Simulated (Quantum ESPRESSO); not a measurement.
The system is Ni2C, a slab with vacuum.

```xyz
6
Lattice="2.4920 0.0000 0.0000 -1.2460 2.1581 0.0000 0.0000 0.0000 21.0520" Properties=species:S:1:pos:R:3 pbc="T T T"
Ni    0.0000    0.0000    6.5000
Ni    0.0000    1.4388    8.5340
Ni    1.2460    0.7194   10.5680
Ni    0.0000    0.0000   12.6020
C     0.0000    0.0000   14.5520
C     0.0000    1.4388   14.5520
```

The cell was built by a generator and needn't be a form met in nature.

Base run:

```yaml
Program: Quantum ESPRESSO 7.5
Functional: rev-vdW-DF2
Potentials_or_basis: SSSP 1.3 efficiency PBE
Cutoff: 748 eV
Density_cutoff: 5987 eV
k_mesh: 10 × 10 × 1
Occupations: cold, width 0.15 eV
Spin: collinear spin, ferromagnetic start
Starting_moments: "[1.0, 1.0, 1.0, 1.0, 0.0, 0.0] μB"
```

Its results: band gap on the k mesh none (metal or under the smearing width); net moment -0.63 μB per cell; site moments Ni +0.65, -0.12, -0.62, -0.51; C +0.01, -0.03 μB; largest force 1.174 eV/Å.

Problem. The run is repeated on the same cell with these changes: functional from rev-vdW-DF2 to vdW-DF-cx. What comes out?

Solution. Band gap on the k mesh none (metal or under the smearing width); net moment 2.63 μB per cell; site moments Ni +0.74, +0.76, +0.70, +0.51; C -0.01, +0.03 μB; largest force 1.121 eV/Å.

Caveats: the potentials were made for another functional, which shifts forces and pressure.

Not every run made on this cell is shown here.

Wall-clock times with 6 atoms in the input: vdW-DF-cx single point, 17 min on one thread of Intel Xeon Platinum 8259CL (Skylake/Cascade Lake); rev-vdW-DF2 single point, 39 min on one thread of Intel Xeon Platinum 8375C (Ice Lake). Launch command: `OMP_NUM_THREADS=1 pw.x -in pw.in > pw.out`. Each time covers all that its run computed. The hosts were shared with other jobs, which can slow a run.
